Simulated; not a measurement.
Computed with DFT PBE, scalar-relativistic, plane waves, PAW. All cells share a 420 eV cutoff and Γ-centred k meshes spaced at most about 0.3 Å⁻¹ (about 0.25 or finer for metals, 2π included). No spin polarisation.

All energies are static (0 K, no zero-point motion).

Two forms of ScAs5 were relaxed alike.

A.

```yaml
crystal:
  lattice:
    - [0.00000, 3.91021, 3.91021]
    - [3.91021, 0.00000, 3.91021]
    - [3.91021, 3.91021, 0.00000]
  atoms:
    - { symbol: Sc, position: [0.50000, 0.50000, 0.50000] }
    - { symbol: As, position: [0.87547, 0.87547, 0.87547] }
    - { symbol: As, position: [0.37359, 0.87547, 0.87547] }
    - { symbol: As, position: [0.25000, 0.25000, 0.25000] }
    - { symbol: As, position: [0.87547, 0.37359, 0.87547] }
    - { symbol: As, position: [0.87547, 0.87547, 0.37359] }
```

B.

```yaml
crystal:
  lattice:
    - [4.00688, 2.31337, 2.70254]
    - [-4.00688, 2.31337, 2.70254]
    - [0.00000, -4.62675, 2.70254]
  atoms:
    - { symbol: Sc, position: [0.50000, 0.50000, 0.50000] }
    - { symbol: As, position: [0.15513, 0.15513, 0.15513] }
    - { symbol: As, position: [0.84487, 0.84487, 0.84487] }
    - { symbol: As, position: [0.50000, 0.00000, 0.50000] }
    - { symbol: As, position: [0.50000, 0.50000, 0.00000] }
    - { symbol: As, position: [0.00000, 0.50000, 0.50000] }
```

**Question.** Which form is favoured at zero pressure, and by what margin per atom?

**Answer.** They are level within the accuracy (5 meV/atom apart, with A the lower in these runs). A has space group F-43m (No. 216), 19.9 Å³/atom and no gap on its mesh; B has space group R-3m (No. 166), 25.1 Å³/atom and no gap. Counting As atoms around Sc (those within 1.25 times the shortest such distance or 1.15 times the sum of covalent radii, 1.27 where that leaves under three), A has Sc 16 and B has Sc 8. B holds As–As pairs (shortest 2.52 Å); in A the shortest As–As distance is 2.75 Å, near bonding range too. Even the lower one lies +0.11 eV/atom against the reference forms of the elements (uncorrected), so neither is stable at this level. Both come from invented guesses. The lowest form computed isn't among them: it has space group P-6m2 (No. 187), 21.2 Å³/atom and lies 182 meV/atom below the best shown.

The k mesh leaves some 4 meV/atom of noise in the energy of each metallic cell. Cells relaxed within their symmetry can be saddle points. Some structure types and database cells were kept out of the candidates from the start, so a known form may be missing.
